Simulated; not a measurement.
## ZrB: convergence with smearing width

Input of the first run (smearing width 0.3 eV); the others differ in this setting and in those tied to it:

input.yaml

```yaml
crystal:
  lattice:
    - [1.96143346, -1.98571627, 0.0]
    - [1.96143346, 1.98571627, 0.0]
    - [0.0, 0.0, 4.01394563]
  atoms:
    - { symbol: Zr, position: [0.017192, 0.00434, 0.496611] }
    - { symbol: B, position: [0.505392, 0.512229, 0.508632] }
hamiltonian:
  xc: pbe
  pseudopotentials: { kind: paw, source: jth }
kpoints:
  mp_grid: { grid: [7, 7, 5] }
scf:
  occupations: { method: gaussian, width: 0.3 }
output:
  forces: true
  stress: true
  eigenvalues: true
```

Potentials or basis: JTH PAW.

Command:

```bash
$ dft run input.yaml --threads 2 --pin off --max-ram 5632MiB --backend cpu --events-out ev --progress --plain --runs-dir out
```

The cell isn't the ideal one: atoms moved at random, drawn with an rms of 0.05 Å.

The cell was built by a generator and needn't be a form met in nature.

Hardware: 2 threads of Arm Neoverse V2, on a shared host.

| smearing width | energy less the tightest run, at zero smearing (meV/atom) | pressure (GPa) | largest force (eV/Å) | SCF cycles | CPU time (s) | peak memory (GiB) |
| --- | --- | --- | --- | --- | --- | --- |
| 0.3 eV | 0.60 | 76.54 | 1.314 | 8 | 17 | 0.46 |
| 0.2 eV | -0.37 | 76.39 | 1.315 | 8 | 17 | 0.46 |
| 0.15 eV | -0.38 | 76.25 | 1.314 | 8 | 17 | 0.46 |
| 0.1 eV | -0.19 | 76.13 | 1.315 | 9 | 18 | 0.46 |
| 0.05 eV | -0.13 | 76.00 | 1.320 | 8 | 18 | 0.46 |
| 0.025 eV | -0.07 | 75.96 | 1.322 | 8 | 17 | 0.46 |
| 0.01 eV | -0.02 | 76.00 | 1.322 | 8 | 17 | 0.46 |
| 0.005 eV | 0.00 | 76.01 | 1.322 | 8 | 17 | 0.46 |

Against the tightest run, the energy stays within 1 meV/atom from 0.3 eV on; the pressure stays within 0.1 GPa from 0.05 eV on; the largest force stays within 0.005 eV/Å from 0.05 eV on. Narrower smearing needs a denser k mesh, so at a fixed mesh the narrowest width isn't the most accurate. The tightest run that finished is the yardstick and may itself not be fully converged.
